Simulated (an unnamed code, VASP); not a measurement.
## TiAl4 in VASP and in the unnamed code

The input INCAR:

```
PREC     = Accurate       # precision mode
ENCUT    = 520            # plane-wave cutoff, eV
EDIFF    = 1E-6           # SCF threshold, eV
ISMEAR   = 0              # smearing method
SIGMA    = 0.1            # smearing width, eV
LREAL    = False          # projectors in reciprocal space
LASPH    = True           # aspherical terms in the spheres
NELM     = 150            # most SCF steps
ALGO     = Normal         # electronic algorithm
ISIF     = 2              # what is computed and relaxed
LWAVE    = False          # write WAVECAR
LCHARG   = False          # write CHGCAR
ISPIN    = 2              # spin polarisation
MAGMOM   = 1 0 0 0 0      # initial moments
LORBIT   = 11             # projections on sites
LMAXMIX  = 4              # l up to which the mixer works
LDIPOL   = True         
IDIPOL   = 3            
DIPOL    = 0.5 0.5 0.291
GGA      = PE             # functional
NBANDS   = 24             # bands
```

Contents of KPOINTS:

```
regular mesh
0
Gamma
  6 6 1
```

Contents of POSCAR:

```
TiAl4
1.0
    4.4100566745     -0.0000000030      0.0000000000
   -2.2050283347      3.8192211137      0.0000000000
    0.0000000000      0.0000000000     32.6493366400
Ti Al
1 4
Direct
    0.0000000000      0.0000000000      0.2909706897
    0.3333333333      0.6666666667      0.2486159044
    0.6666666667      0.3333333333      0.2486159044
    0.3333333333      0.6666666667      0.3333254750
    0.6666666667      0.3333333333      0.3333254750
```

Input for the unnamed code:

```yaml
crystal:
  lattice:
    - [4.4100566745, -3.0e-09, 0.0]
    - [-2.2050283347, 3.8192211137, 0.0]
    - [0.0, 0.0, 32.64933664]
  atoms:
    - { symbol: Ti, position: [0.0, 0.0, 0.2909706897], spin: 1.0 }
    - { symbol: Al, position: [0.3333333333, 0.6666666667, 0.2486159044] }
    - { symbol: Al, position: [0.6666666667, 0.3333333333, 0.2486159044] }
    - { symbol: Al, position: [0.3333333333, 0.6666666667, 0.333325475] }
    - { symbol: Al, position: [0.6666666667, 0.3333333333, 0.333325475] }
  periodic: [true, true, false]
basis:
  ecutwfc: 420
kpoints:
  mp_grid: { grid: [6, 6, 1] }
hamiltonian:
  xc: pbe
scf:
  occupations: { method: gaussian, width: 0.1 }
  lower_state_search: "off"
output:
  forces: true
  stress: true
  eigenvalues: true
  populations: true
magnetization:
  spin_polarized: true
```

Change from the starting cell: species swapped into a sheet of the MB2-sandwich type.

Alike in both runs: task single point; functional PBE; k mesh 6 × 6 × 1; occupations gaussian, width 0.1 eV; collinear spin.

```csv
,VASP,unnamed code
version,VASP 6.6.1,unnamed code
potentials or method,"VASP PAW PBE potentials, release 64 (Ti_sv, Al)","scalar-relativistic, plane waves, PAW"
plane-wave cutoff (eV),520,420
valence electrons in the cell,24,24
```

|  | VASP | unnamed code | unnamed code less VASP |
| --- | --- | --- | --- |
| gap on the k mesh at the Fermi level (eV) | none | none | - |
| rms of the force components (eV/Å) | 0.005 | 0.004 | -0.0006 |
| net moment per atom (μB) | 0.04 | 0.04 | 0.000 |
| size of the moment on the site where the two differ most (μB) | 0.19 | 0.20 | +0.006 |

Site moments also hang on the region over which each program counts them. Atom by atom the forces differ by 0.001 eV/Å (rms over components). A gap of «none» marks a metal or a gap that the smearing closes.

Run times:

- unnamed code: 65 s of wall time on 1 thread of an Arm Neoverse N1, started by `dft run input.yaml --threads 1 --pin off --max-ram 2048MiB --backend cpu --events-out ev --progress --plain --runs-dir out`.

Each run was timed once on a host shared with other jobs, which can slow it. A time includes anything else that the run computed. The unnamed code was a development build.
